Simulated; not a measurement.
The cell below belongs to a search over invented structures; it isn't taken from experiment.

Input and command of a plane-wave DFT calculation:

```yaml
crystal:
  lattice:
    - [5.087237213, 0.0, 0.0]
    - [-0.0004482137, 5.4541249586, 0.0]
    - [-0.0227923263, -2.3682875954, 8.103938746]
  atoms:
    - { symbol: Sn, position: [0.7571801587, 0.3048674009, 0.6688349992] }
    - { symbol: Sn, position: [0.7665147802, 0.6860177367, 0.332535225] }
    - { symbol: Sn, position: [0.2255396078, 0.1957074274, 0.3324961985] }
    - { symbol: Sn, position: [0.2227391755, 0.8068894604, 0.6631350845] }
    - { symbol: Sn, position: [0.2354104554, 0.505987468, 0.0021780755] }
    - { symbol: Ge, position: [0.8032225235, 0.9642881783, 0.9819825884] }
    - { symbol: O, position: [0.0129603987, 0.9907935839, 0.4978050838] }
    - { symbol: O, position: [0.9602891487, 0.637805469, 0.8395067422] }
    - { symbol: O, position: [0.0078925292, 0.3998212561, 0.1807616255] }
    - { symbol: O, position: [0.9634276652, 0.493769696, 0.5071390736] }
    - { symbol: O, position: [0.0211749225, 0.1271443837, 0.8431622849] }
    - { symbol: O, position: [0.0236486345, 0.8869079396, 0.1504630188] }
basis:
  ecutwfc: 420
kpoints:
  mp_grid: { grid: [6, 6, 4] }
hamiltonian:
  xc: pbe
scf:
  occupations: { method: gaussian, width: 0.02 }
output:
  forces: true
  stress: true
  eigenvalues: true
relax:
  adjacent_minimum: "off"
  f_tol: 0.01
  max_steps: 80
  cell: { stress_tol: 0.05 }
```

```bash
dft run input.yaml --threads 4 --pin off --max-ram 8192MiB --backend cpu --events-out ev --progress --plain --runs-dir out
```

Processor: Arm Neoverse V1, 4 threads, on a host shared with other jobs.

Q: How long does it run, and how much memory does it take?

A: About 120 s, peak memory 1.2 GiB. It solves 72 bands at 76 k points (after reduction by symmetry) with about 4413 plane waves (on the last cell), in 20 SCF iterations over 3 ionic steps.
